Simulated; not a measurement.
# Two states of CuRuO2

```yaml
crystal:
  lattice:
    - [1.59076, 2.77192, 0.02633]
    - [-1.65819, 2.81085, 0.03398]
    - [0.01049, -1.80634, 5.03551]
  atoms:
    - { symbol: Cu, position: [0.09871, 0.91014, 0.00728] }
    - { symbol: Ru, position: [0.49112, 0.43527, 0.49766] }
    - { symbol: O, position: [0.07440, 0.10143, 0.31143] }
    - { symbol: O, position: [0.88638, 0.91967, 0.66285] }
```

Method: PBE, with U_eff = 1.23 eV on Cu d, U_eff = 1.96 eV on Ru d (all-electron-ortho-atomic projectors); PAW, plane waves to 420 eV, 7×6×4 (shifted by 0.5, 0.5, 0.5 steps) mesh, fermi-dirac occupations (width 0.1 eV), atoms fixed.

State A: no moments (no spin polarisation). State B: Ru2 down (collinear spin).

Compare the two self-consistent states.

State B is lower by 13.9 meV an atom at zero smearing; in free energy at this smearing B lies -6.9 meV an atom from A.

```
state  free energy (meV/atom)  largest moment in a small sphere (μB)  net moment (μB/cell)  gap on mesh (eV)  pressure (GPa)  largest force (eV/Å)
    A                     6.9                                   0.00                  0.00             metal            29.4                  7.07
    B                     0.0                                   0.43                  0.93             metal            30.5                  7.10
```

Origin: a cell with some sites substituted, so it need not be a known compound. Caveats: the k mesh is coarse if the cell is a metal; atoms or cell far from equilibrium; odd electron count without spin polarisation, so a magnetic state may lie lower.

Run times: of two timed runs behind this (inputs of 4 atoms), the shorter took 61 s of wall time and the longer 90 s, on one thread (processor not recorded). The program was a development build.
